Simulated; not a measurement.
WBrCl₃: competing structures

The calculation used DFT PBE, scalar-relativistic, plane waves, PAW. All cells share a 420 eV cutoff and Γ-centred k meshes spaced at most about 0.3 Å⁻¹ (about 0.25 or finer for metals, 2π included). Spin is collinear in cells that carry moments; the others ran without spin or lost their moments.

Formation energies are uncorrected and refer to the elements' standard structures at the same level (Cl₂ as a molecule). The references include crystalline Br.

All energies are static (0 K, no zero-point motion). The comparison covers the computed candidates alone. No dispersion correction is applied, so the spacing and binding between layers, chains or molecules are poorly described (R3m, P4mm), and this can change margins and order among such cells. Spin–orbit coupling, which can matter for W, is left out. Kohn–Sham gaps at this level usually fall short of measured ones. The reference form of Br is held partly by dispersion forces, which this level lacks. Another magnetic order may lie lower.

Invented guesses were relaxed alike, and ends that match in structure, energy and magnetic state were merged. ΔE counts from the first row. Coordination counts Br or Cl atoms around W (for each partner element, those within 1.25 times its shortest distance or 1.15 times the sum of covalent radii, where it is the nearest in units of that sum or under 1.3; the shortest distance is added where it exceeds 1.18 times the sum of covalent radii). The ends were matched against large subsets of the Crystallography Open Database and the Materials Project, so a missing match doesn't prove that a structure is unreported.

```tsv
#	reached from	type and space group	atoms	Å³/atom	coordination	ΔE (meV/atom)	gap on mesh (eV)	moments	in databases
1	RbBrO3 type (R3m)	R3m (No. 160)	5	52.8	W 4	0	1.04	parallel, 1.0 μB	no match
2	BaNbO3 type (Pm-3m)	cubic perovskite, Pm-3m (No. 221)	5	21.7	W 6	505	0.00	none	no match
3	RbSeBr3 type (P4mm)	P4mm (No. 99)	5	37.4	W 4	860	0.00	parallel, 2.2 μB	no match
4	Ag3SI type (Pm-3m)	cubic perovskite, Pm-3m (No. 221)	5	29.1	W 12 from 3.7 Å	2045	0.00	parallel, 4.3 μB, with smaller opposite ones on Br	no match
```

The lowest: Space group R3m (No. 160), trigonal, a = 11.128 Å, c = 7.392 Å. W is surrounded by 3 Cl at 2.25 Å and 1 Br at 2.40 Å; around Br lies 1 W at 2.40 Å; around Cl lies 1 W at 2.25 Å. Its energy over the elements is −0.607 eV/atom. A negative formation energy is needed for stability but isn't enough: competing phases decide. An observed structure of this formula, if there is one, may be missing.

```cif
data_structure
_symmetry_space_group_name_H-M 'P 1'
_symmetry_Int_Tables_number 1
_cell_length_a 6.8809
_cell_length_b 6.8809
_cell_length_c 6.8809
_cell_angle_alpha 107.918
_cell_angle_beta 107.918
_cell_angle_gamma 107.918
_cell_volume 264.23
loop_
_atom_site_label
_atom_site_type_symbol
_atom_site_fract_x
_atom_site_fract_y
_atom_site_fract_z
_atom_site_occupancy
W1 W 0.73267 0.73267 0.73267 1
Br1 Br 0.40866 0.40866 0.40866 1
Cl1 Cl 0.05205 0.72129 0.72129 1
Cl2 Cl 0.72129 0.72129 0.05205 1
Cl3 Cl 0.72129 0.05205 0.72129 1
```

The second: Space group Pm-3m (No. 221), cubic, a = 4.771 Å. W has 6 Cl at 2.39 Å; around Br lie 12 Cl at 3.37 Å (long against covalent radii, as for large ions); Cl has 2 W at 2.39 Å, 4 Br at 3.37 Å and 8 Cl at 3.37 Å. Counting Br or Cl atoms around W, the first has W 4 and the second has W 6. Cells relaxed within their symmetry can be saddle points.

```
CELL_PARAMETERS angstrom
4.77119 0.00000 0.00000
0.00000 4.77119 0.00000
0.00000 0.00000 4.77119
ATOMIC_POSITIONS crystal
W 0.50000 0.50000 0.50000
Br 0.00000 0.00000 0.00000
Cl 0.50000 0.50000 0.00000
Cl 0.50000 0.00000 0.50000
Cl 0.00000 0.50000 0.50000
```

Some candidate types were left out of the draw beforehand, so a known form may be missing.
